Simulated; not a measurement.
## Band table of BaSi2

```yaml
crystal:
  lattice:
    - [3.75987, 0.00000, 0.00000]
    - [-1.87994, 3.25615, 0.00000]
    - [0.00000, 0.00000, 3.78805]
  atoms:
    - { symbol: Ba, position: [0.00000, 0.00000, 0.00000] }
    - { symbol: Si, position: [0.66667, 0.33333, 0.50020] }
    - { symbol: Si, position: [0.33333, 0.66667, 0.49980] }
```

The base volume is that of a database entry, with shape and atoms relaxed on PAW files at held volume, so it needn't be at zero pressure; the structure needn't be the stable phase, at rest or compressed.

Computed with an electronic-structure code; functional PBEsol, scalar-relativistic. Settings: a Γ-centred 10×10×7 k mesh, Fermi–Dirac smearing of 0.05 eV, no spin polarisation. Methods: LAPW: all electrons, basis error target 1 meV/atom.

This run: volume at 0.6 of the series' base cell.

Spin–orbit coupling is left out, which matters for the heavy atoms. The structure type is held throughout; the real material can change phase at far lower pressure.

Path points, in fractions of the reciprocal vectors: Γ (0.000, 0.000, 0.000), M (0.500, 0.000, 0.000), K (0.333, 0.333, 0.000), A (0.000, 0.000, 0.500), L (0.500, 0.000, 0.500), H (0.333, 0.333, 0.500). Levels in eV from the Fermi level; bands 19 to 30, counted from the lowest band of the run. The gap is zero, the pressure 62.7 GPa.

```
# k(1/Å) point b19 b20 b21 b22 b23 b24 b25 b26 b27 b28 b29 b30
0.000 Γ -12.55 -12.01 -11.55 -11.55 -3.68 -3.68 -1.51 -0.25 -0.23 2.19 2.19 5.15
0.161 - -12.52 -12.51 -11.61 -11.09 -4.13 -3.59 -1.34 -0.47 0.31 2.01 2.21 4.46
0.322 - -13.21 -12.41 -11.75 -10.49 -4.96 -3.37 -1.05 -1.03 0.82 2.34 2.47 3.36
0.482 - -13.86 -12.25 -11.92 -9.92 -5.76 -3.13 -1.71 -1.28 1.27 2.48 2.76 3.44
0.643 - -14.39 -12.09 -12.09 -9.39 -6.40 -2.95 -2.34 -1.93 1.85 2.38 3.05 3.54
0.804 - -14.74 -12.20 -11.96 -8.96 -6.85 -2.87 -2.78 -2.48 1.49 2.81 3.73 4.66
0.965 M -14.86 -12.24 -11.91 -8.77 -7.03 -2.94 -2.84 -2.69 1.37 2.73 4.61 4.96
1.058 - -14.84 -12.36 -11.91 -8.65 -7.02 -3.31 -2.91 -2.22 0.95 3.21 4.20 4.86
1.150 - -14.77 -12.64 -11.89 -8.31 -6.99 -3.86 -2.82 -1.65 0.26 3.54 4.09 4.41
1.243 - -14.65 -13.02 -11.87 -7.87 -6.94 -4.44 -2.68 -1.01 -0.41 2.88 3.75 5.07
1.336 - -14.49 -13.40 -11.85 -7.39 -6.88 -5.03 -2.48 -1.01 -0.27 2.28 3.05 6.07
1.429 - -14.28 -13.75 -11.83 -6.93 -6.80 -5.59 -2.23 -1.51 0.56 1.77 2.38 7.03
1.522 K -14.04 -14.04 -11.82 -6.72 -6.72 -5.90 -1.91 -1.91 1.35 1.35 1.90 7.65
1.708 - -14.39 -13.48 -11.86 -7.58 -6.52 -5.19 -2.36 -1.12 0.52 0.81 3.66 6.82
1.893 - -14.38 -12.86 -11.99 -8.59 -6.26 -4.28 -2.33 -0.33 -0.10 0.67 4.59 5.93
2.079 - -14.02 -12.30 -12.17 -9.49 -5.84 -3.60 -1.90 -0.80 0.83 1.13 3.04 5.24
2.265 - -13.39 -12.36 -11.87 -10.27 -5.15 -3.42 -1.21 -0.96 1.01 1.92 2.55 3.24
2.450 - -12.62 -12.50 -11.63 -10.99 -4.24 -3.57 -1.30 -0.54 0.45 1.93 2.26 4.11
2.636 Γ -12.55 -12.01 -11.55 -11.55 -3.68 -3.68 -1.51 -0.25 -0.23 2.19 2.19 5.15
2.774 - -13.30 -11.53 -11.53 -11.22 -3.64 -3.64 -1.60 -0.19 -0.17 1.74 1.74 4.93
2.912 - -14.16 -11.48 -11.48 -10.21 -3.52 -3.52 -2.03 0.03 0.18 0.90 0.90 3.85
3.051 - -14.91 -11.41 -11.41 -9.23 -3.33 -3.33 -2.75 0.09 0.09 0.35 1.01 2.89
3.189 - -15.47 -11.33 -11.33 -8.32 -3.56 -3.12 -3.12 -0.54 -0.54 0.79 2.11 2.11
3.327 - -15.83 -11.27 -11.27 -7.58 -4.29 -2.93 -2.93 -0.95 -0.95 1.34 1.58 1.58
3.465 A -15.95 -11.25 -11.25 -7.24 -4.62 -2.86 -2.86 -1.08 -1.08 1.39 1.39 1.81
3.626 - -15.87 -11.46 -11.28 -7.43 -4.33 -3.54 -3.24 -0.55 -0.54 0.51 1.58 2.32
3.787 - -15.64 -11.98 -11.38 -7.98 -4.56 -3.85 -3.63 -0.38 0.16 0.57 2.15 3.64
3.948 - -15.27 -12.58 -11.51 -8.81 -5.35 -4.39 -2.99 -0.72 0.81 1.91 3.04 5.22
4.108 - -14.80 -13.10 -11.64 -9.74 -5.86 -4.79 -2.91 -0.22 1.39 3.42 4.18 6.61
4.269 - -14.34 -13.46 -11.73 -10.54 -6.14 -5.04 -3.06 0.56 1.81 5.03 5.45 7.22
4.430 L -14.12 -13.58 -11.76 -10.87 -6.23 -5.12 -3.14 0.91 1.97 6.31 6.45 6.93
4.523 - -14.10 -13.56 -11.82 -10.84 -6.67 -4.68 -3.02 0.86 2.00 6.11 6.39 6.75
4.616 - -14.06 -13.50 -11.99 -10.75 -7.39 -3.98 -2.67 0.69 2.09 5.65 6.23 6.30
4.709 - -13.99 -13.41 -12.22 -10.60 -8.12 -3.34 -2.16 0.44 2.28 5.10 5.70 6.05
4.801 - -13.91 -13.29 -12.48 -10.39 -8.78 -2.85 -1.55 0.14 2.62 4.59 5.06 5.88
4.894 - -13.84 -13.13 -12.74 -10.12 -9.35 -2.57 -0.96 -0.19 3.15 4.20 4.41 5.74
4.987 H -13.81 -12.96 -12.96 -9.79 -9.79 -2.49 -0.52 -0.52 3.78 3.78 4.04 5.67
5.173 - -13.99 -13.20 -12.55 -10.14 -8.95 -2.71 -1.06 -0.49 2.60 4.26 4.55 6.50
5.358 - -14.48 -13.12 -12.12 -9.79 -7.90 -3.12 -1.33 -1.26 1.59 3.53 4.60 7.14
5.544 - -15.06 -12.74 -11.74 -9.04 -6.65 -3.46 -2.27 -1.21 0.76 2.43 3.56 6.29
5.730 - -15.54 -12.13 -11.46 -8.17 -5.23 -3.56 -3.34 -0.65 0.08 1.10 2.42 4.18
5.916 - -15.84 -11.52 -11.30 -7.49 -4.24 -3.76 -3.26 -0.56 -0.28 0.35 1.65 2.49
6.101 A -15.95 -11.25 -11.25 -7.24 -4.62 -2.86 -2.86 -1.08 -1.08 1.39 1.39 1.81
```

Timing: the run behind this (3 atoms in its input) took 27 s of wall time on one thread of AMD EPYC 7R32 (Zen 2), with a peak memory of 0.51 GiB. The command was `dft run input.yaml --threads 1 --pin off --max-ram 3072MiB --backend cpu --events-out ev --progress --plain --runs-dir out`. The host was shared, so the time is rough. The program was a development build.
